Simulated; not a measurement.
Theory: DFT PBE, scalar-relativistic, plane waves, PAW. All cells share a 420 eV cutoff and Γ-centred k meshes spaced about 0.3 Å⁻¹ or finer (0.25 for metals, 2π included). Collinear spin where magnetic atoms keep a moment.

Relaxed structures of MoH4Cl, with energies over the first row. Coordination counts Cl or H atoms around Mo (for each partner element, those within 1.25 times its shortest distance or 1.15 times the sum of covalent radii, where it is the nearest in units of that sum or under 1.3; a plus sign parts groups by distance over the sum of covalent radii).

```json
{"#": "1", "form": "R3m", "sites": "H 9b, 3a; Mo 3a; Cl 3a", "V (Å³/atom)": "11.1", "coordination": "Mo 10", "ΔE (meV/atom)": "0", "moments": "ferromagnetic moments up to 0.3 μB"}
{"#": "2", "form": "P3m1", "sites": "H 1a, 1b, 1b, 1a; Mo 1a; Cl 1b", "V (Å³/atom)": "21.2", "coordination": "Mo 1+6", "ΔE (meV/atom)": "63", "moments": "no moments"}
```

A further structure, relaxed alike (no moments):

```
H Mo Cl
1.0
     2.75087    0.00000    0.00000
     0.00000    2.75087    0.00000
     0.00000    0.00000    9.49684
H Mo Cl
4 1 1
Direct
  0.50000 0.00000 0.86658
  0.00000 0.50000 0.13342
  0.50000 0.00000 0.13342
  0.00000 0.50000 0.86658
  0.00000 0.00000 0.00000
  0.50000 0.50000 0.50000
```

Question: Place it among the others.

Answer: It is the highest, 129 meV/atom above row 1, with space group P4/mmm (No. 123) and 12.0 Å³/atom. Counting Cl or H atoms around Mo, this cell has Mo 8 and row 1 has Mo 10. H has 2 Mo at 1.87 Å and 4 H at 1.95 Å; around Mo lie 8 H at 1.87 Å and 4 Mo at 2.75 Å; around Cl lie 4 Cl at 2.75 Å.

Even the lowest cell shown lies +0.14 eV/atom against the elements' standard structures at this level. Weakly bound directions are ill-defined at this level, which has no dispersion term (R3m, P3m1, P4/mmm), and this can change margins and order among such cells. With hydrogen, zero-point motion can shift such differences by 10 meV/atom or more. With atoms moved at random, row 1 (by 123 meV/atom) fell into a lower structure. Row 2 and the further cell had no clear such test and can be saddle points. Some types were kept out of the candidates beforehand, so the set may lack a known form.

Wall time of the runs, where recorded: PBE cell relaxation (3 runs, 6 atoms), 13 s to 9.1 min each on one thread; PBE phonon run, 20 min on 3 threads. They ran on Arm Neoverse V1. Launch command of the longest: `dft run input.yaml --threads 3 --pin off --max-ram 7680MiB --backend cpu --events-out ev --progress --plain --runs-dir out`. This isn't a like-for-like benchmark. The hosts were shared, and the program was a development build.
